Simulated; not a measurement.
# La3InN (antiperovskite): how the settings move a single-point run

Question: which choices in the input matter for La3InN (antiperovskite)?

Method: reference: DFT PBE, scalar-relativistic, plane waves, PAW.

1 further run of the same task is left out (it didn't finish). Runs told in other sessions of the task aren't counted.

## 1. Starting point

It takes space group Pm-3m (No. 221, cubic). Conventional cell: a = 5.128 Å, b = 5.128 Å, c = 5.128 Å, α = 90.00°, β = 90.00°, γ = 90.00°. Around La (site symmetry 4/mmm) lie 2 N at 2.56 Å. In (site symmetry m-3m) is surrounded by 12 La at 3.63 Å. N (site symmetry m-3m) has 6 La at 2.56 Å in its first shell of neighbours.

Structure file:

```cif
data_structure
_symmetry_space_group_name_H-M 'P 1'
_symmetry_Int_Tables_number 1
_cell_length_a 5.1275
_cell_length_b 5.1275
_cell_length_c 5.1275
_cell_angle_alpha 90.000
_cell_angle_beta 90.000
_cell_angle_gamma 90.000
_cell_volume 134.81
loop_
_atom_site_label
_atom_site_type_symbol
_atom_site_fract_x
_atom_site_fract_y
_atom_site_fract_z
_atom_site_occupancy
La1 La 0.00000 0.50000 0.50000 1
La2 La 0.50000 0.00000 0.50000 1
La3 La 0.50000 0.50000 0.00000 1
In1 In 0.00000 0.00000 0.00000 1
N1 N 0.50000 0.50000 0.50000 1
```

## 2. Reference

The input, input.yaml:

```yaml
crystal:
  lattice:
    - [5.1275010596, 0.0, 0.0]
    - [0.0, 5.1275010596, 0.0]
    - [0.0, 0.0, 5.1275010596]
  atoms:
    - { symbol: La, position: [0.0, 0.5, 0.5] }
    - { symbol: La, position: [0.5, 0.0, 0.5] }
    - { symbol: La, position: [0.5, 0.5, 0.0] }
    - { symbol: In, position: [0.0, 0.0, 0.0] }
    - { symbol: "N", position: [0.5, 0.5, 0.5] }
basis:
  ecutwfc: 420
  ecutrho_ratio: 4
kpoints:
  mp_grid: { grid: [6, 6, 6] }
hamiltonian:
  xc: pbe
scf:
  occupations: { method: gaussian, width: 0.05 }
output:
  forces: true
  stress: true
  eigenvalues: true
```

Command:

```bash
$ dft run input.yaml --threads 8 --pin off --max-ram 12288MiB --backend cpu --events-out ev --progress --plain --runs-dir out
```

## 3. Variant: preconditioner resta, chi_scale 0.1

input.yaml: that of step 2 with these lines changed.

```diff
@@ -20,2 +20,4 @@
   occupations: { method: gaussian, width: 0.05 }
+  mixing: { preconditioner: resta }
+  initial_density: { chi_scale: 0.1 }
 output:
@@ -23,2 +25 @@
   stress: true
-  eigenvalues: true
```

## 4. Variant: preconditioner kerker

input.yaml: that of step 2 with these lines changed.

```diff
@@ -20,2 +20,3 @@
   occupations: { method: gaussian, width: 0.05 }
+  mixing: { preconditioner: kerker }
 output:
@@ -23,2 +24 @@
   stress: true
-  eigenvalues: true
```

## 5. Variant: ecutwfc 600 eV

input.yaml: that of step 2 with these lines changed.

```diff
@@ -12,3 +12,3 @@
 basis:
-  ecutwfc: 420
+  ecutwfc: "600 eV"
   ecutrho_ratio: 4
@@ -23,2 +23,5 @@
   stress: true
-  eigenvalues: true
+  write_density: true
+  write_potential: true
+  elf: true
+  volumetric_format: npy
```

Before running it: what results should come out? Wanted: for each run, ending; energy change; pressure; gap; force.

**Answer**, as computed:

```csv
run,ending,energy change,pressure (GPa),gap (eV),force (eV/Å),cycles,time
reference,converged,0,0.6,0.00,0.00,7,1.6 s
"1: preconditioner resta, chi_scale 0.1",converged,0.0 meV/atom,0.6,0.00,0.00,9,1.1 s
2: preconditioner kerker,converged,0.0 meV/atom,0.6,0.00,0.00,8,0.99 s
3: ecutwfc 600 eV,converged,-1.4 meV/atom,0.6,0.00,0.00,7,2 s
```

Times don't compare one to one where runs were asked for different outputs or read a saved state (see the inputs); cycles may leave out searches for a lower state.

Residual by cycle in the longest SCF loop of each run; runs are numbered as in the table. The quantity is the density residual dr2, in eV.

```csv
cycle,reference,run 1,run 2,run 3
1,0.0198,2.11,0.0198,0.0194
2,0.00338,0.262,0.00721,0.00347
3,5.3e-4,0.112,9.5e-4,5.4e-4
4,1.2e-4,0.18,1.1e-4,1.7e-4
5,5.7e-5,6.7e-4,3.0e-5,3.2e-5
6,9.8e-7,5.2e-5,4.1e-6,1.1e-6
7,6.4e-8,3.2e-6,2.4e-7,6.2e-8
8,-,6.0e-7,3.1e-9,-
9,-,2.5e-8,-,-
```

Of the converged runs whose energies compare with the reference's, «ecutwfc 600 eV» moves the energy most (-1.4 meV/atom).

Time and hardware: 4 timed runs behind this (inputs of 5 atoms) took 0.99 to 2 s of wall time each, on 8 threads of Arm Neoverse V1. Among them: PBE single point, 1.6 s. The hosts were shared, so the times are rough. The program was a development build.
